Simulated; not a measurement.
ScFe2: reading a single point

```xyz
6
Lattice="0.0000 3.5633 3.5633 3.5633 0.0000 3.5633 3.5633 3.5633 0.0000" Properties=species:S:1:pos:R:3 pbc="T T T"
Sc    0.0000    0.0000    0.0000
Sc    1.7816    1.7816    1.7816
Fe    4.4541    4.4541    4.4541
Fe    4.4541    2.6725    2.6725
Fe    2.6725    2.6725    4.4541
Fe    2.6725    4.4541    2.6725
```

Single point with LDA, no spin polarisation. Cutoff 420 eV, PAW datasets, 8×8×8 Γ-centred k mesh, fermi-dirac filling (width 0.1267 eV).

**Stress.** The pressure is -25.1 GPa (compression positive), so with the atoms held at these fractions the cell would first shrink.
**At the Fermi level.** It is a metal, with about 14 states/eV a cell as the mean within 0.25 eV of the Fermi level, mostly Fe d (92 %).
**Contacts.** Fe–Fe at 2.52 Å: least valence density 0.33 e/Å³ and ELF 0.30 there. Sc–Fe at 2.95 Å: least valence density 0.17 e/Å³ and ELF 0.16 there. Sc–Sc at 3.09 Å: least valence density 0.11 e/Å³ and ELF 0.09 there. These are pseudo-fields; inside the PAW spheres they differ from the all-electron ones.
**Charges.** Bader charges in e: Sc +1.33, Fe -0.66. In the mean Sc gives up most and Fe takes most.
**Formation energy.** -0.06 eV an atom against the elements' usual phases (free molecules for gases, crystals otherwise, with no correction for O₂ or N₂), so it is bound against them; other compounds may still compete. Relaxing would lower it.

Origin: a known structure type with other elements, at an estimated volume, so it need not be a known compound. Caveats: no spin polarisation, so a magnetic state may lie lower; atoms or cell far from equilibrium.

The run behind this (6 atoms in its input) took 45 s on one thread (processor not recorded). The program was a development build.
